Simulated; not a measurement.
Is this Cd4SeS3 stable against decomposition?

All numbers below come from an electronic-structure code, DFT PBE, scalar-relativistic, plane waves, PAW. All cells share a 420 eV cutoff and Γ-centred k meshes spaced at most about 0.3 Å⁻¹ (2π included). No spin polarisation.

Formation energies are uncorrected and refer to the elements' standard structures at the same level.

Temperature and zero-point effects are left out. The reference forms of S and Se are held partly by dispersion forces, which this level lacks.

The competitors are the elements and 5 reference phases of this chemical system (from databases or known types: Cd2SeS, CdS, CdS2, CdSe, CdSe2), relaxed at the same level; other known phases may be missing.

The candidate was reached from: Se and S ordered on zinc blende sites.

```cif
data_structure
_symmetry_space_group_name_H-M 'P 1'
_symmetry_Int_Tables_number 1
_cell_length_a 7.3367
_cell_length_b 7.3367
_cell_length_c 7.3367
_cell_angle_alpha 131.789
_cell_angle_beta 131.789
_cell_angle_gamma 70.563
_cell_volume 215.10
loop_
_atom_site_label
_atom_site_type_symbol
_atom_site_fract_x
_atom_site_fract_y
_atom_site_fract_z
_atom_site_occupancy
Cd1 Cd 0.88510 0.37076 0.00000 1
Cd2 Cd 0.37076 0.88510 0.00000 1
Cd3 Cd 0.11490 0.11490 0.48565 1
Cd4 Cd 0.62924 0.62924 0.51435 1
Se1 Se 0.50000 0.50000 0.00000 1
S1 S 0.75000 0.25000 0.50000 1
S2 S 0.25000 0.75000 0.50000 1
S3 S 0.00000 0.00000 0.00000 1
```

Q: Is it stable, and against what?

A: Too close to call. Its formation energy is -0.649 eV/atom. The lowest competing mixture at this composition is this:

```
phase       space group             source  share of atoms  ΔE_f (eV/atom)
  CdS  P6_3mc (No. 186)                COD          0.7500          -0.660
 CdSe   F-43m (No. 216)  Materials Project          0.2500          -0.633
```

The mixture lies at -0.653 eV/atom, and the candidate lies level with it within the noise. The candidate matches no cell in the subsets of the Crystallography Open Database and the Materials Project at hand.
